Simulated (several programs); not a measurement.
## CdTe (honeycomb monolayer) from semi-empirical methods to plane-wave DFT

A free-standing honeycomb monolayer of CdTe, relaxed with r2SCAN in the unnamed code, was computed with several methods. In-plane lattice: a = 4.694 Å, b = 4.694 Å, γ = 120.0°; thickness between the outer nuclei 0.41 Å. Cd has 3 Te at 2.74 Å; Te has 3 Cd at 2.74 Å. All values are calculated for a non-magnetic cell, which may be hypothetical.

```yaml
crystal:
  lattice:
    - [4.69362, 0.00000, 0.00000]
    - [-2.34681, 4.06479, 0.00000]
    - [0.00000, 0.00000, 24.60000]
  atoms:
    - { symbol: Cd, position: [0.33333, 0.66667, 0.32508] }
    - { symbol: Te, position: [0.66667, 0.33333, 0.34159] }
```
Two periodic directions, a and b.

Gaps and times are for a single point on this cell. Times are rough, from shared hosts (AMD EPYC 7R13 Processor; Arm Neoverse V2; NVIDIA H100 80GB HBM3), and each method has its own mesh and cell size. A dagger marks a closed or tiny gap in a crystal that DFT finds insulating: a failure of the method or a wrong SCF state. PM6 (MOPAC), PM7 (MOPAC), GFN1-xTB (tblite), GFN2-xTB (tblite) treat a cluster of cells at its zone centre, which samples few k points: where these miss a band edge, the gap comes out too large for that reason alone. Gaps from k meshes are read at a limited set of points (mesh, symmetry points, PBE's band edges), so each method's own least gap may be somewhat smaller. Force fields have no electrons; where one was fitted to this phase, its volume and modulus reflect the fit. xTB and the PM methods were fitted mostly to molecules, and can miss a solid's gap by electronvolts. Minimal bases can be far off for gaps. Times of the plane-wave ladder aren't listed, since it ran on unlike processors and cards. GLLB-SC's gap includes the derivative discontinuity. d marks a direct gap, i an indirect one (no mark: not told apart), a dash a value that wasn't computed or didn't pass its checks.

```json
{"method": "PM6 (MOPAC)", "kind": "semi-empirical", "gap (eV)": "8.16", "atoms computed": "cluster", "processor time": "–"}
{"method": "PM7 (MOPAC)", "kind": "semi-empirical", "gap (eV)": "5.38", "atoms computed": "cluster", "processor time": "–"}
{"method": "CdTeZnSeHgS0.sw (LAMMPS)", "kind": "force field", "gap (eV)": "–", "atoms computed": "2", "processor time": "–"}
{"method": "CdTe.bop.table (LAMMPS)", "kind": "force field", "gap (eV)": "–", "atoms computed": "2", "processor time": "–"}
{"method": "CdTeSe.bop.table (LAMMPS)", "kind": "force field", "gap (eV)": "–", "atoms computed": "2", "processor time": "–"}
{"method": "GFN1-xTB (tblite)", "kind": "tight binding", "gap (eV)": "0.20†", "atoms computed": "cluster", "processor time": "–"}
{"method": "GFN2-xTB (tblite)", "kind": "tight binding", "gap (eV)": "1.85", "atoms computed": "cluster", "processor time": "–"}
{"method": "light PBE (260 eV and a coarse mesh)", "kind": "light plane-wave", "gap (eV)": "1.16 d", "atoms computed": "2", "processor time": "2.6 s"}
{"method": "PBE/single zeta (GPAW)", "kind": "small basis", "gap (eV)": "1.13 i", "atoms computed": "2", "processor time": "–"}
{"method": "PBE", "kind": "semilocal", "gap (eV)": "1.20 d", "atoms computed": "2", "processor time": "–"}
{"method": "LDA", "kind": "semilocal", "gap (eV)": "1.01 d", "atoms computed": "2", "processor time": "–"}
{"method": "r2SCAN", "kind": "semilocal", "gap (eV)": "1.66 d", "atoms computed": "2", "processor time": "–"}
{"method": "PBE+SOC", "kind": "semilocal", "gap (eV)": "0.96 d", "atoms computed": "2", "processor time": "–"}
{"method": "LC-ωPBE", "kind": "hybrid", "gap (eV)": "6.57 d", "atoms computed": "2", "processor time": "–"}
{"method": "GLLB-SC (GPAW)", "kind": "model potential", "gap (eV)": "2.09", "atoms computed": "2", "processor time": "–"}
{"method": "r2SCANh", "kind": "hybrid", "gap (eV)": "2.17 d", "atoms computed": "2", "processor time": "–"}
{"method": "HSE06", "kind": "hybrid", "gap (eV)": "2.05 d", "atoms computed": "2", "processor time": "–"}
{"method": "PBE0", "kind": "hybrid", "gap (eV)": "2.68 d", "atoms computed": "2", "processor time": "–"}
{"method": "HSE06+SOC", "kind": "hybrid", "gap (eV)": "1.77 d", "atoms computed": "2", "processor time": "–"}
```

Against HSE06 (2.05 eV) and with closed or daggered gaps left aside, the nearest gap at the points sampled is that of GLLB-SC (GPAW) (+0.04 eV) and the farthest that of PM6 (MOPAC) (+6.11 eV). HSE06 is only a yardstick of convenience, and nearness to it can be luck.

Only the rows marked +SOC include spin-orbit coupling.
